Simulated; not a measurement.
Theory: DFT PBE, scalar-relativistic, plane waves, PAW, and for the lanthanide a 4f-in-core norm-conserving potential. Settings: cutoff 660 eV, Γ-centred meshes spaced at most about 0.3 Å⁻¹, and about 0.25 Å⁻¹ or finer for metals (2π included), Gaussian smearing. No spin polarisation.

Each guess is relaxed in cell and atoms at zero pressure, on a coarse mesh first where it starts far from rest and then on a converged one. The steps can't lower the symmetry of the start, but it can rise. Energies are static (0 K, no zero-point motion).

Two unrelaxed guesses for NdAs:

A.

```
CELL_PARAMETERS angstrom
0.00000 3.80111 3.80111
3.80111 0.00000 3.80111
3.80111 3.80111 0.00000
ATOMIC_POSITIONS crystal
Nd 0.25000 0.25000 0.25000
Nd 0.00000 0.00000 0.00000
As 0.75000 0.75000 0.75000
As 0.50000 0.50000 0.50000
```

B.

```
CELL_PARAMETERS angstrom
0.00000 2.95148 2.95148
2.95148 0.00000 2.95148
2.95148 2.95148 0.00000
ATOMIC_POSITIONS crystal
Nd 0.50000 0.50000 0.50000
As 0.00000 0.00000 0.00000
```

Task: Do they relax into the same structure? If not, which is lower?

Result: No. B ends lower, by 1.14 eV/atom. A: Fd-3m at 27.5 Å³/atom → Fd-3m (NaTl (B32) type) at 23.9 Å³/atom; B: Fm-3m at 25.7 Å³/atom → Fm-3m (rock salt type) at 27.4 Å³/atom. Counting As atoms around Nd (those within 1.25 times the shortest such distance or 1.15 times the sum of covalent radii, 1.27 where that leaves under three; a plus sign parts nearer from farther groups), the end of A has Nd 4+6 and the end of B has Nd 6. End of A. Conventional cell: a = 7.262 Å. Nd has 4 As at 3.14 Å, 4 Nd at 3.14 Å and 6 As at 3.63 Å; As is surrounded by 4 Nd at 3.14 Å, 4 As at 3.14 Å and 6 Nd at 3.63 Å. End of B. Conventional cell: a = 6.028 Å. Nd has 6 As at 3.01 Å; As has 6 Nd at 3.01 Å.

Ends held by symmetry can be saddle points.

The lanthanide is trivalent by construction, without f bands, f moments or other valences.
